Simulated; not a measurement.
# Two states of Zr2Ti3O2

```yaml
crystal:
  lattice:
    - [2.54927, 4.15294, -0.03573]
    - [2.43696, -4.08624, 0.03669]
    - [-0.00122, 0.05429, -6.23093]
  atoms:
    - { symbol: O, position: [0.78798, 0.25052, 0.97805] }
    - { symbol: O, position: [0.25170, 0.77298, 0.99628] }
    - { symbol: Zr, position: [0.99520, 0.98859, 0.49900] }
    - { symbol: Ti, position: [0.38563, 0.69557, 0.75314] }
    - { symbol: Ti, position: [0.68145, 0.39038, 0.26770] }
    - { symbol: Ti, position: [0.30204, 0.66880, 0.26172] }
    - { symbol: Zr, position: [0.99678, 0.99555, 0.01870] }
```

The numbers come from plane-wave PAW DFT: PBE, with U_eff = 2.85 eV on Ti d (all-electron-ortho-atomic projectors), 420 eV, 4×4×3 (shifted by 0.5, 0.5, 0.5 steps) k points, fermi-dirac occupations (width 0.1 eV). Nothing was relaxed.

State A: Ti4 up, Ti5 down, Ti6 down (collinear spin). State B: Ti4 up, Ti5 down, Ti6 up (collinear spin).

Q: Compare the two self-consistent states.

A: State B is lower by 10.9 meV an atom at zero smearing.

```
state  free energy (meV/atom)  largest moment in a small sphere (μB)  net moment (μB/cell)  gap on mesh (eV)  pressure (GPa)  largest force (eV/Å)
    A                    10.9                                   0.82                  0.31             metal            11.4                  3.04
    B                     0.0                                   0.85                  1.48             metal            11.5                  3.04
```

Origin: a cell with a point defect, so it need not be a known compound. Caveats: the k mesh is coarse if the cell is a metal; atoms or cell far from equilibrium.

Of two timed runs behind this (inputs of 7 atoms), the shorter took 29 s of wall time and the longer 96 s, on one thread (processor not recorded). The program was a development build.
